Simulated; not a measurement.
Single sheet of ZnO (a trial structure of the honeycomb type):

```yaml
crystal:
  lattice:
    - [3.27092, 0.00000, 0.00000]
    - [-1.63546, 2.83270, 0.00000]
    - [0.00000, 0.00000, 28.00000]
  periodic: [true, true, false]
  atoms:
    - { symbol: Zn, position: [0.33333, 0.66667, 0.50000] }
    - { symbol: O, position: [0.66667, 0.33333, 0.50000] }
```

These are results of DFT PBE+D3(BJ), scalar-relativistic, plane waves, PAW, not measurements. Settings: cutoff 420 eV, Γ-centred mesh 12×12×1 on the computed 4-atom cell, Gaussian smearing of 0.02 eV; no spin polarisation. The sheet is isolated along c (Coulomb cut-off).

Two copies are stacked at this cell; shifts count in fractions of a and b, turns are about the origin, and heights relax. Binding counts from two free sheets, negative where bound; one atom of each layer keeps its place in the plane.

Problem. Order the stackings from most to least strongly bound.
A. Upper layer shifted by (0.333, 0.667)
B. Upper layer turned by 180 degrees and shifted by (0, 0)
C. Upper layer turned by 180 degrees and shifted by (0.667, 0.333)
D. Upper layer shifted by (0.667, 0.333)
E. Upper layer shifted by (0.5, 0)
F. Upper layer shifted by (0, 0)
G. Upper layer turned by 180 degrees and shifted by (0.5, 0)
H. Upper layer turned by 180 degrees and shifted by (0.333, 0.667)

Solution. B (-50.9 meV/Å²), A (-32.5 meV/Å²), D (-32.5 meV/Å²), E (-28.4 meV/Å²), C (-17.8 meV/Å²), G (-17.3 meV/Å²), H (-14.2 meV/Å²), F (-12.6 meV/Å²).

Wall times, where recorded: PBE+D3(BJ) cell relaxation (2 atoms), 59 s; PBE+D3(BJ) relaxation (8 runs, 4 atoms), 2.4 to 9.1 min each. They ran on one thread of Intel Xeon at 2.5 GHz (Skylake/Cascade Lake). Launch command: `dft run input.yaml --threads 1 --pin off --max-ram 2560MiB --backend cpu --events-out ev --progress --plain --runs-dir out`. This isn't a like-for-like benchmark. The hosts were shared, and the program was a development build.
